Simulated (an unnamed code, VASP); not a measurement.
## PbSe2 in VASP and in the unnamed code

```xyz
3
Lattice="2.0032 1.1565 5.6710 -2.0032 1.1565 5.6710 0.0000 -2.3131 5.6710" Properties=species:S:1:pos:R:3 pbc="T T T"
Pb    0.0000    0.0000   -0.0218
Se    0.0000    0.0000    7.4824
Se    0.0000    0.0000    3.8814
```

Alike in both runs: task single point; functional PBEsol; k mesh 6 × 6 × 6; no spin polarisation.

```csv
,VASP,unnamed code
version,VASP 6.6.1,unnamed code
potentials or method,"VASP PAW PBE potentials, release 64 (Pb_d, Se)",plane waves
plane-wave cutoff (eV),520,420
occupations,"methfessel-paxton of order 1, width 0.05 eV","cold, width 0.05 eV"
valence electrons in the cell,26,46
```

```tsv
	VASP	unnamed code	unnamed code less VASP
pressure (GPa)	-0.8	-0.8	-0.03
largest component of the traceless stress (GPa)	0.24	0.25	+0.009
rms of the force components (eV/Å)	0.108	0.105	-0.0034
```

Atom by atom the forces differ by 0.003 eV/Å (rms over components). The two sets of potentials don't hold the same shells in valence.

Caveats: the PAW data sets were made with another functional, which shifts forces and pressure a little (VASP). Spin-orbit coupling is left out, which matters for the levels of Pb.

Cost of the runs:

- unnamed code: 9.7 s of wall time on 4 threads (processor not recorded), started by `dft run input.yaml --threads 4 --pin off --max-ram 3686MiB --backend cpu --events-out ev --progress --plain --runs-dir out`.

Each run was timed once on a shared host, so it is rough. A time includes anything else that the run computed. The unnamed code was a development build. These times show the scale of the cost.
